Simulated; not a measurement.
A relaxed cell of HfZr3Se8 is given with its symmetry left out. The cell was found from a structure generator's guess, not taken from experiment.

Method: DFT PBE, scalar-relativistic, plane waves, PAW. Cutoff 420 eV, Γ-centred mesh, Gaussian smearing, no spin polarisation.

```
Zr Hf Se
1.0
     6.56829    0.00000    0.00000
     0.00000    7.58266    0.00000
    -0.01817    0.00000    6.91800
Zr Hf Se
3 1 8
Cartesian
  0.0000 0.0000 0.0000
  3.2841 5.6857 0.0000
  3.2841 1.8969 0.0000
  0.0000 3.7913 0.0000
  1.0878 1.9081 1.5807
  4.3769 0.0000 1.5848
  1.0878 5.6746 1.5807
  4.3954 3.7913 1.5806
  2.1733 0.0000 5.3332
  5.4623 5.6746 5.3373
  2.1547 3.7913 5.3374
  5.4623 1.9081 5.3373
```

Energies over the elements count from the elements' standard structures at the same level, with no fitted energy shifts.

(1) What space group does it have?

(2) How far does it lie from the elements in energy?

(3) Is it a metal?

## Answers

(1) P2/m (No. 10), with Zr and Hf ordered on cadmium iodide sites. Conventional cell: a = 6.568 Å, b = 7.583 Å, c = 6.918 Å, β = 90.2°. Zr on a site of symmetry 2/m is surrounded by 6 Se at 2.70–2.71 Å, 2 Hf at 3.79 Å and 4 Zr at 3.79 Å; around Zr on a site of symmetry 2 lie 6 Se at 2.70–2.71 Å, 4 Zr at 3.79 Å and 2 Hf at 3.79 Å; Hf is surrounded by 6 Se at 2.69 Å and 6 Zr at 3.79 Å; Se on a site of symmetry 1 has 1 Hf at 2.69 Å and 2 Zr at 2.71 Å; 2 more sites not described.

(2) −1.355 eV/atom. Whether it is stable depends on the other phases of the system, which aren't compared here.

(3) No, the gap on the 6×6×6 mesh is 0.42 eV.

The last run used a 6×6×6 mesh for its 12-atom cell and Gaussian smearing of 0.02 eV. No dispersion correction is applied, so the spacing and binding between layers, chains or molecules are poorly described. Spin–orbit coupling, which can matter for Hf, is left out. Kohn–Sham gaps at this level usually fall short of measured ones. The reference form of Se is held partly by dispersion forces, which this level lacks. Symmetry constrained the relaxation, so the result can be a saddle point.

Wall time of the runs with 12 atoms in the input, where recorded: PBE single point, 25 s; PBE cell relaxation (2 runs), 5.2 to 23 min each. They ran on one thread of Intel Xeon Platinum 8488C (Sapphire Rapids). Launch command: `dft run input.yaml --threads 1 --pin off --max-ram 2560MiB --backend cpu --events-out ev --progress --plain --runs-dir out`. This isn't a like-for-like benchmark. The hosts were shared, and the program was a development build.
